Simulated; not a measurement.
# Two states of VClO

```
V Cl O
1.0
     3.67541   -0.00145    0.05835
    -0.00127    3.19731    0.03425
     0.12210    0.08210    7.70488
V Cl O
2 2 2
Direct
  0.98349 0.48045 0.13234
  0.50957 0.00739 0.88878
  0.98896 0.03607 0.31842
  0.49243 0.52085 0.67643
  0.98632 0.94932 0.95968
  0.50102 0.49841 0.02861
```

The numbers come from plane-wave PAW DFT: PBE, with U_eff = 1.47 eV on V d (all-electron-ortho-atomic projectors), 420 eV, 5×6×3 (shifted by 0.5, 0.5, 0 steps) k points, fermi-dirac occupations (width 0.1 eV). Nothing was relaxed.

State A: V1 up, V2 down (collinear spin). State B: V1 up, V2 up (collinear spin).

Question: Which state is lower, and how do they differ?

Answer: State B is lower by 3.4 meV an atom at zero smearing. So small a gap isn't resolved on this mesh where a state is a metal.

```tsv
state	free energy (meV/atom)	largest moment in a small sphere (μB)	net moment (μB/cell)	gap on mesh (eV)	pressure (GPa)	largest force (eV/Å)
A	3.6	1.48	0.15	metal	21.9	6.12
B	0.0	1.55	4.00	0.09 (under the smearing)	22.0	6.15
```

Origin: a strained cell with displaced atoms, so it need not be a known compound. Caveats: another magnetic order, which this cell may not hold, can open a gap; the k mesh is coarse if the cell is a metal; atoms or cell far from equilibrium.

Cost: of two timed runs behind this (inputs of 6 atoms), the shorter needed 2.5 min of wall time and the longer 3 min, on one thread (processor not recorded). The program was a development build.
